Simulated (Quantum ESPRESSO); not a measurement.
Runs of Quantum ESPRESSO 7.5 on CrSe2. Symmetry: P-3m1, No. 164, trigonal system. The conventional cell has a = 3.607 Å, b = 3.607 Å, c = 5.818 Å, α = 90.00°, β = 90.00°, γ = 120.00°. Cr (site symmetry -3m) has 6 Se at 2.55 Å as nearest neighbours. Se (site symmetry 3m) is surrounded by 3 Cr at 2.55 Å. The cell comes from a database or a generator and needn't be the stable form of this composition.

| start of the occupations | nosym | SCF threshold | mixing ndim | iterations with occupations held | other keys | gap on the mesh (eV) | largest force (eV/Å) |
| --- | --- | --- | --- | --- | --- | --- | --- |
| random2 | yes | 7.5e-07 Ry | 12 | - | - | none | 0.75 |
| crystal_field | yes | 7.5e-07 Ry | 12 | - | - | none | (b) |
| random3 | yes | 7.5e-07 Ry | 12 | 12 | - | none | (a) |
| atomic | - | 1.2e-07 Ry | 12 | - | - | none | 0.71 |
| random6 | yes | 7.5e-07 Ry | 2 | 8 | diagonalization = rmm-paro; diago_david_ndim = 4; mixing_ndim = 2 | none | 0.45 |

Alike in all rows: task single point; level LDA+U; potentials or basis GBRV 1.5 LDA; no spin polarisation; Cr d U = 7 eV; cell as given; k mesh 6 × 6 × 3; cutoff (eV) 612; smearing gaussian 0.05 eV.

Task: Fill in the values left out.

Result: (a) 0.47; (b) 0.54.

Caveats: the run has no spin polarisation; U without spin polarisation on a metal has little footing.

A k mesh can miss the band edges, and the runs leave out spin-orbit coupling on Se.

A gap of «none» marks a metal or a gap under the smearing width.

Cost: 5 timed runs behind this (LDA+U single point; inputs of 3 atoms) took 47 s to 6.4 min of wall time each (median 3.6 min), on one thread of Arm Neoverse V1 or Intel Xeon Platinum 8488C (Sapphire Rapids). The hosts were shared, so the times are rough.
